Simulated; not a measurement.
## Is this P structure a true minimum?

The cell was found from a structure generator's guess, not taken from experiment.

Theory: DFT PBE, scalar-relativistic, plane waves, PAW. Plane waves to 420 eV, a k mesh through Γ of 22×22×22 on the computed 2-atom cell and Gaussian smearing (0.10 eV); no spin polarisation.

The cell below (2 atoms, space group Imma (No. 74)) is relaxed within its symmetry.

```
P
1.0
    -1.71126    2.52293    1.85664
     1.71126   -2.52293    1.85664
     1.71126    2.52293   -1.85664
P
2
Direct
  0.29891 0.54891 0.75000
  0.70109 0.45109 0.25000
```

For the test a repeat of it with 8 atoms (edges 3.57, 6.01, 6.35 Å) was strained at random (σ = 1.5 % a component), the atoms were moved at random (σ = 0.10 Å), and all was relaxed again on a coarse 6×4×4 mesh (in the run’s order of axes) with 0.20 eV smearing, with no symmetry imposed.

Q: What happens?

A: It doesn't return. The energy falls by 9 meV/atom on that mesh, the volume changes by 1.4 %, and the end has space group R-3m (No. 166) at a loose tolerance. Relaxed again on an 18×18×18 mesh with 0.10 eV smearing, the new structure lies 8 meV/atom below the first (mesh in the axes of the run's cell; the cell below is made exact in the group named). Space group R-3m (No. 166), trigonal, a = 3.481 Å, c = 9.209 Å. Around P lie 3 P at 2.32 Å and 3 P at 2.78 Å.

```
CELL_PARAMETERS angstrom
1.74034 1.00479 3.06967
-1.74034 1.00479 3.06967
0.00000 -2.00957 3.06967
ATOMIC_POSITIONS crystal
P 0.27064 0.27064 0.27064
P 0.72936 0.72936 0.72936
```

Wall times, where recorded: PBE single point (8 atoms), 11 s; PBE cell relaxation (3 runs, 2 to 8 atoms), 52 s to 2.6 min each. They ran on one thread of Arm Neoverse V1. Launch command: `dft run input.yaml --threads 1 --pin off --max-ram 2560MiB --backend cpu --events-out ev --progress --plain --runs-dir out`. Each time covers all that its run computed. The hosts were shared with other jobs. The program was a development build.
